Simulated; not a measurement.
System: Fe₃C, a cell derived from the structure in space group 182 by a strain and random displacements, 8 atoms in the cell.

```
Fe C
1.0
     0.07818    0.03082    4.33269
     4.72327    0.03489    0.08441
    -2.33142    3.92850   -0.01339
Fe C
6 2
Cartesian
  2.3350 0.8523 3.9431
  0.7329 3.3909 1.7610
  0.7034 0.8302 1.8512
  -0.0117 2.1084 3.9988
  2.2538 3.3868 3.9442
  3.0027 2.0667 1.8185
  -0.7605 3.3384 0.7097
  3.9091 0.8501 2.8189
```

Theory: PBE, plane waves, PAW datasets (generated soft set 1).

Cutoff 420 eV; k-mesh 3×3×3 Γ-centred; Fermi–Dirac smearing of 0.15 eV; starting moments Fe1 4, Fe2 4, Fe3 4, Fe4 4, Fe5 4, Fe6 4 μB.

As given, the pressure is 2.76 GPa.

```json
{"atom": "Fe1", "Fx (eV/Å)": "-0.543", "Fy (eV/Å)": "-0.109", "Fz (eV/Å)": "0.301", "moment (μB)": "1.88"}
{"atom": "Fe2", "Fx (eV/Å)": "0.655", "Fy (eV/Å)": "-0.269", "Fz (eV/Å)": "0.554", "moment (μB)": "1.67"}
{"atom": "Fe3", "Fx (eV/Å)": "1.996", "Fy (eV/Å)": "-0.408", "Fz (eV/Å)": "-1.798", "moment (μB)": "1.62"}
{"atom": "Fe4", "Fx (eV/Å)": "0.661", "Fy (eV/Å)": "-1.177", "Fz (eV/Å)": "-1.306", "moment (μB)": "1.64"}
{"atom": "Fe5", "Fx (eV/Å)": "0.894", "Fy (eV/Å)": "-0.185", "Fz (eV/Å)": "0.833", "moment (μB)": "2.07"}
{"atom": "Fe6", "Fx (eV/Å)": "-0.311", "Fy (eV/Å)": "1.164", "Fz (eV/Å)": "-0.634", "moment (μB)": "1.61"}
{"atom": "C7", "Fx (eV/Å)": "-2.224", "Fy (eV/Å)": "1.534", "Fz (eV/Å)": "0.289", "moment (μB)": "-0.10"}
{"atom": "C8", "Fx (eV/Å)": "-1.129", "Fy (eV/Å)": "-0.550", "Fz (eV/Å)": "1.762", "moment (μB)": "-0.11"}
```
Site moments are counted near each atom and needn't add up to the net moment.

(1) The cell is scaled to 98 % of its volume at fixed fractional coordinates. What happens?

Answers

(1) The pressure increases by 4.684 GPa to 7.446 GPa, a clamped-ion bulk modulus of about 232 GPa at this volume, and the free energy changes by +6.4 meV/atom.

```
atom  Fx (eV/Å)  Fy (eV/Å)  Fz (eV/Å)  moment (μB)
 Fe1     -0.616     -0.055      0.326         1.83
 Fe2      0.734     -0.339      0.612         1.62
 Fe3      2.179     -0.387     -1.920         1.57
 Fe4      0.766     -1.281     -1.409         1.59
 Fe5      0.945     -0.239      0.906         2.03
 Fe6     -0.434      1.243     -0.677         1.56
  C7     -2.385      1.635      0.299        -0.10
  C8     -1.188     -0.579      1.863        -0.10
```
Site moments are counted near each atom and needn't add up to the net moment.

The stress includes the program's correction for the finite plane-wave basis.

The k-mesh is coarse, so these values belong to this mesh and can lie far from the converged ones. One magnetic order was tried; another may lie lower.
